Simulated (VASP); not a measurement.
# PbO: electron-phonon matrix elements along a path, 4 variants

PbO, P4/nmm (no. 129), 4 atoms in the cell. PBEsol, electron-phonon matrix elements; PAW potentials Pb_d, O (PBE set).

| Variation | Matrix elements (ELPH_DECOMPOSE) | Coupling from Gamma to X, over all modes and the final bands (meV) | Coupling from Gamma to M, over all modes and the final bands (meV) | Coupling from Gamma to A, over all modes and the final bands (meV) | Final bands summed | Time (s) |
|---|---|---|---|---|---|---|
| highest valence state at Gamma | VDPR | 497 | 610 | 579 | 20 | 4095 |
| lowest conduction state at Gamma | VDPR | 302 | 142 | 154 | 4 | 4094 |
| highest valence state at Gamma, pseudo matrix elements | VDQ | 709 | 875 | 816 | 20 | 4095 |
| lowest conduction state at Gamma, pseudo matrix elements | VDQ | 254 | 121 | 167 | 4 | 4095 |

Limits: Runs without spin-orbit coupling miss its shifts and splittings of the bands, which are large with heavy elements; the force constants come from a small supercell; values that sum over different numbers of final bands can't be compared.

## Input of the first row

INCAR.step1:
```
PREC     = Accurate       # precision mode
ENCUT    = 520            # plane-wave cutoff, eV
EDIFF    = 1E-8           # SCF threshold, eV
LREAL    = F              # projectors in reciprocal space
LASPH    = T              # aspherical terms in the spheres
LWAVE    = F              # write WAVECAR
LCHARG   = F              # write CHGCAR
ALGO     = Normal         # electronic algorithm
NELM     = 100            # most SCF steps
ISMEAR   = 0              # smearing method
SIGMA    = 0.01           # smearing width, eV
EFERMI   = MIDGAP       
GGA      = PS             # functional
IBRION   = 2              # ionic algorithm
ISIF     = 3              # what is computed and relaxed
NSW      = 60             # ionic steps
EDIFFG   = -0.001         # ionic threshold
```

INCAR.step2, as INCAR.step1 but for:
```
- IBRION = 2
- ISIF = 3
- NSW = 60
- EDIFFG = -0.001
+ LEPSILON = T
```

INCAR.step3:
```
PREC     = Accurate       # precision mode
ENCUT    = 520            # plane-wave cutoff, eV
EDIFF    = 1E-6           # SCF threshold, eV
LREAL    = F              # projectors in reciprocal space
LASPH    = T              # aspherical terms in the spheres
LWAVE    = F              # write WAVECAR
LCHARG   = F              # write CHGCAR
ALGO     = Normal         # electronic algorithm
NELM     = 100            # most SCF steps
ISMEAR   = 0              # smearing method
SIGMA    = 0.01           # smearing width, eV
EFERMI   = MIDGAP       
GGA      = PS             # functional
IBRION   = 6              # ionic algorithm
NFREE    = 2            
POTIM    = 0.015          # step
NSW      = 1              # ionic steps
ELPH_POT_GENERATE= T            
ELPH_POT_LATTICE= 3.9892399213 0.0000000000 0.0000000000 0.0000000000 3.9892399213 0.0000000000 0.0000000000 0.0000000000 5.0476236465
PHON_DIELECTRIC= 6.78435 0.00000 0.00000 0.00000 6.78435 0.00000 0.00000 0.00000 6.21840
PHON_BORN_CHARGES= 3.15012 0.00000 0.00000 0.00000 3.15012 0.00000 0.00000 0.00000 2.26520 3.15012 0.00000 0.00000 0.00000 3.15012 0.00000 0.00000 0.00000 2.26520 -3.15012 0.00000 0.00000 0.00000 -3.15012 0.00000 0.00000 0.00000 -2.26520 -3.15012 0.00000 0.00000 0.00000 -3.15012 0.00000 0.00000 0.00000 -2.26520
KPAR     = 2             
```

INCAR.step4:
```
PREC     = Accurate       # precision mode
ENCUT    = 520            # plane-wave cutoff, eV
EDIFF    = 1E-8           # SCF threshold, eV
LREAL    = F              # projectors in reciprocal space
LASPH    = T              # aspherical terms in the spheres
LWAVE    = F              # write WAVECAR
LCHARG   = F              # write CHGCAR
ALGO     = Normal         # electronic algorithm
NELM     = 100            # most SCF steps
ISMEAR   = 0              # smearing method
SIGMA    = 0.01           # smearing width, eV
EFERMI   = MIDGAP       
GGA      = PS             # functional
ELPH_RUN = T            
ELPH_DRIVER= MELS         
ELPH_DECOMPOSE= VDPR         
ELPH_SELFEN_IKPT= 1            
ELPH_SELFEN_BAND_START= 1            
ELPH_SELFEN_BAND_STOP= 20           
ELPH_NBANDS= 20           
ELPH_IGNORE_IMAG_PHONONS= T             
```

KPOINTS.step1:
```
k-points
0
Gamma
  8 8 6
```

KPOINTS.step2:
```
k-points
0
Gamma
  8 8 7
```

KPOINTS.step3:
```
Automatic mesh
0
Gamma
  2 2 2
  0 0 0
```

KPOINTS.step4:
```
k-points
0
Gamma
  5 5 4
```

KPOINTS_ELPH:
```
path GXMGZRAZ,XR,MA
11
line-mode
reciprocal
 0.0000000000  0.0000000000  0.0000000000  G
 0.0000000000  0.5000000000  0.0000000000  X

 0.0000000000  0.5000000000  0.0000000000  X
 0.5000000000  0.5000000000  0.0000000000  M

 0.5000000000  0.5000000000  0.0000000000  M
 0.0000000000  0.0000000000  0.0000000000  G

 0.0000000000  0.0000000000  0.0000000000  G
[... 7 lines left out ...]

 0.5000000000  0.5000000000  0.5000000000  A
 0.0000000000  0.0000000000  0.5000000000  Z

 0.0000000000  0.5000000000  0.0000000000  X
 0.0000000000  0.5000000000  0.5000000000  R

 0.5000000000  0.5000000000  0.0000000000  M
 0.5000000000  0.5000000000  0.5000000000  A
```

POSCAR.step1:
```
PbO
1.0
    3.9900000000      0.0000000000      0.0000000000
    0.0000000000      3.9900000000      0.0000000000
    0.0000000000      0.0000000000      5.0100000000
Pb O
2 2
Direct
    0.5000000000      0.0000000000      0.7600000000
    0.0000000000      0.5000000000      0.2400000000
    0.5000000000      0.5000000000      0.0000000000
    0.0000000000      0.0000000000      0.0000000000
```

POSCAR.step2:
```
Pb O
 1.0000000000000000
     3.9892399213445526    0.0000000000000000    0.0000000000000000
     0.0000000000000000    3.9892399213445526    0.0000000000000000
     0.0000000000000000   -0.0000000000000000    5.0476236464561230
 Pb  O
   2   2
Direct
  0.4999999999999999  0.0000000000000000  0.7650784724647108
  0.0000000000000000  0.4999999999999999  0.2349215275352891
  0.4999999999999999  0.4999999999999999  0.0000000000000000
  0.0000000000000000  0.0000000000000000  0.0000000000000000
```

POSCAR.step3:
```
Pb O
 1.0000000000000000
     7.9784798426891053    0.0000000000000000    0.0000000000000000
     0.0000000000000000    7.9784798426891053    0.0000000000000000
     0.0000000000000000    0.0000000000000000   10.0952472929122461
 Pb  O
  16  16
Direct
  0.2499999999999999  0.0000000000000000  0.3825392362323554
  0.2499999999999999  0.0000000000000000  0.8825392362323555
  0.2499999999999999  0.4999999999999999  0.3825392362323554
  0.2499999999999999  0.4999999999999999  0.8825392362323555
  0.7500000000000000  0.0000000000000000  0.3825392362323554
  0.7500000000000000  0.0000000000000000  0.8825392362323555
  0.7500000000000000  0.4999999999999999  0.3825392362323554
  0.7500000000000000  0.4999999999999999  0.8825392362323555
  0.0000000000000000  0.2499999999999999  0.1174607637676446
  0.0000000000000000  0.2499999999999999  0.6174607637676446
  0.0000000000000000  0.7500000000000000  0.1174607637676446
  0.0000000000000000  0.7500000000000000  0.6174607637676446
  0.4999999999999999  0.2499999999999999  0.1174607637676446
  0.4999999999999999  0.2499999999999999  0.6174607637676446
  0.4999999999999999  0.7500000000000000  0.1174607637676446
  0.4999999999999999  0.7500000000000000  0.6174607637676446
  0.2499999999999999  0.2499999999999999  0.0000000000000000
  0.2499999999999999  0.2499999999999999  0.4999999999999999
  0.2499999999999999  0.7500000000000000  0.0000000000000000
  0.2499999999999999  0.7500000000000000  0.4999999999999999
  0.7500000000000000  0.2499999999999999  0.0000000000000000
  0.7500000000000000  0.2499999999999999  0.4999999999999999
  0.7500000000000000  0.7500000000000000  0.0000000000000000
  0.7500000000000000  0.7500000000000000  0.4999999999999999
  0.0000000000000000  0.0000000000000000  0.0000000000000000
  0.0000000000000000  0.0000000000000000  0.4999999999999999
  0.0000000000000000  0.4999999999999999  0.0000000000000000
  0.0000000000000000  0.4999999999999999  0.4999999999999999
  0.4999999999999999  0.0000000000000000  0.0000000000000000
  0.4999999999999999  0.0000000000000000  0.4999999999999999
  0.4999999999999999  0.4999999999999999  0.0000000000000000
  0.4999999999999999  0.4999999999999999  0.4999999999999999
```

Commands (each step's output is kept before the next begins):
```
cat potpaw_PBE.64/Pb_d/POTCAR potpaw_PBE.64/O/POTCAR > POTCAR
cp INCAR.step1 INCAR
cp KPOINTS.step1 KPOINTS
cp POSCAR.step1 POSCAR
mpirun -np 4 vasp_std > vasp.out
cp CONTCAR POSCAR
cp INCAR.step2 INCAR
cp KPOINTS.step2 KPOINTS
cp POSCAR.step2 POSCAR
mpirun -np 4 vasp_std > vasp.out
cp INCAR.step3 INCAR
cp KPOINTS.step3 KPOINTS
cp POSCAR.step3 POSCAR
mpirun -np 4 vasp_std > vasp.out
cp CONTCAR_ELPH POSCAR
cp INCAR.step4 INCAR
cp KPOINTS.step4 KPOINTS
mpirun -np 4 vasp_std > vasp.out
```

Changes of the last row against the first:
```
(step 4)
- ELPH_DECOMPOSE = VDPR
- ELPH_SELFEN_BAND_STOP = 20
- ELPH_NBANDS = 20
+ ELPH_DECOMPOSE = VDQ
+ ELPH_SELFEN_BAND_STOP = 24
+ ELPH_NBANDS = 24
```

VASP 6.6.1 took 4095 s on 4 cores (AMD EPYC 9R45 (Zen 5)), a shared host.
